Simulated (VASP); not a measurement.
The system is GaF.

```
Ga F
1.0
     0.00000    2.57696    2.57696
     2.57696    0.00000    2.57696
     2.57696    2.57696    0.00000
Ga F
1 1
Direct
  0.25000 0.25000 0.25000
  0.00000 0.00000 0.00000
```

The cell was built by a generator and needn't be a form met in nature.

| Property | Result |
| --- | --- |
| Program | VASP 6.6.1 |
| Task | relaxation of cell and atoms |
| Functional | LDA |
| Potentials or basis | VASP PAW LDA potentials, release 64 (Ga_d, F) |
| Cutoff | 600 eV |
| k mesh | 9 × 9 × 9 |
| Occupations | fermi-dirac, width 0.05 eV |
| Spin | no spin polarisation |

At the start: pressure 8.3 GPa; volume 17.11 Å³/atom.

Problem. How do energy, volume and symmetry change on relaxing?

Solution. Over 4 steps the energy falls by 67.5 meV/atom and the volume is 20.10 Å³/atom (+17.5 %); space group F-43m (No. 216, to 0.05 Å).

The path:
| step | energy change (eV) | largest force (eV/Å) | pressure (GPa) | volume (Å³) |
| --- | --- | --- | --- | --- |
| 1 | 0.0000 | 0.0000 | 8.29 | 34.23 |
| 2 | -0.1289 | 0.0000 | 1.42 | 38.80 |
| 3 | -0.1348 | 0.0000 | -0.25 | 40.46 |
| 4 | -0.1350 | 0.0000 | 0.00 | 40.20 |

Final structure:
```cif
data_structure
_symmetry_space_group_name_H-M 'P 1'
_symmetry_Int_Tables_number 1
_cell_length_a 3.8453
_cell_length_b 3.8453
_cell_length_c 3.8453
_cell_angle_alpha 60.000
_cell_angle_beta 60.000
_cell_angle_gamma 60.000
_cell_volume 40.20
loop_
_atom_site_label
_atom_site_type_symbol
_atom_site_fract_x
_atom_site_fract_y
_atom_site_fract_z
_atom_site_occupancy
Ga1 Ga 0.25000 0.25000 0.25000 1
F1 F 0.00000 0.00000 0.00000 1
```

Caveat: the volume moved by over 15 % at a fixed basis, so the end points are rough.

Cost: the LDA cell relaxation behind this (2 atoms in its input) took 38 s of wall time on one MPI rank of Intel Xeon 6975P-C (Granite Rapids). Launch command: `mpirun -np 1 vasp_std > vasp.out`. The host was shared, so the time is rough.
